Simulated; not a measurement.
All numbers below come from an electronic-structure code, DFT PBE, scalar-relativistic, plane waves, PAW. Settings: cutoff 420 eV, Γ-centred meshes spaced at most about 0.3 Å⁻¹, and about 0.25 Å⁻¹ or finer for metals (2π included), Gaussian smearing. No spin polarisation in the final relaxations.

All energies are static (0 K, no zero-point motion). All come from trial cells, and lower structures may exist.

Task: Order these relaxed structures of BPt by energy, lowest first, with the energy over the lowest of them.
1.

```
CELL_PARAMETERS angstrom
2.13735 -2.62872 0.00000
2.13735 2.62872 0.00000
-1.01740 0.00000 4.17105
ATOMIC_POSITIONS crystal
B 0.87521 0.47332 0.67397
B 0.52668 0.12479 0.32603
Pt 0.09717 0.49901 0.20380
Pt 0.50099 0.90283 0.79620
```

2.

```
CELL_PARAMETERS angstrom
0.00000 2.26609 2.26609
2.26609 0.00000 2.26609
2.26609 2.26609 0.00000
ATOMIC_POSITIONS crystal
B 0.50000 0.50000 0.50000
Pt 0.00000 0.00000 0.00000
```

Result: 1 (0 meV/atom), 2 (384 meV/atom). Forms: 1 C2; 2 rock salt type, Fm-3m. Counting B atoms around Pt (those within 1.25 times the shortest such distance or 1.15 times the sum of covalent radii, 1.27 where that leaves under three): cell 1 has Pt 5; cell 2 has Pt 6. Cell 1 holds B–B pairs (shortest 1.84 Å); in cell 2 the shortest B–B distance is 3.20 Å.

These runs have no spin–orbit coupling, which can matter for Pt. A magnetic state wasn't ruled out in cells without spin, among them Fm-3m. Cells relaxed within their symmetry can be saddle points. The C2 cell of BPt came from shaking the Fm-3m one. The part of the Crystallography Open Database at hand lists BPt in space group No. 194, which no cell shown has. Some candidate types were left out of the draw beforehand, so a known form may be missing.

Of two of the runs behind this (PBE cell relaxation; inputs of 2 to 4 atoms), the shorter needed 68 s of wall time and the longer 2.9 min, on one thread of Intel Xeon 6975P-C (Granite Rapids). Launch command: `dft run input.yaml --threads 1 --pin off --max-ram 2560MiB --backend cpu --events-out ev --progress --plain --runs-dir out`. The hosts were shared, so the times are rough. The program was a development build.
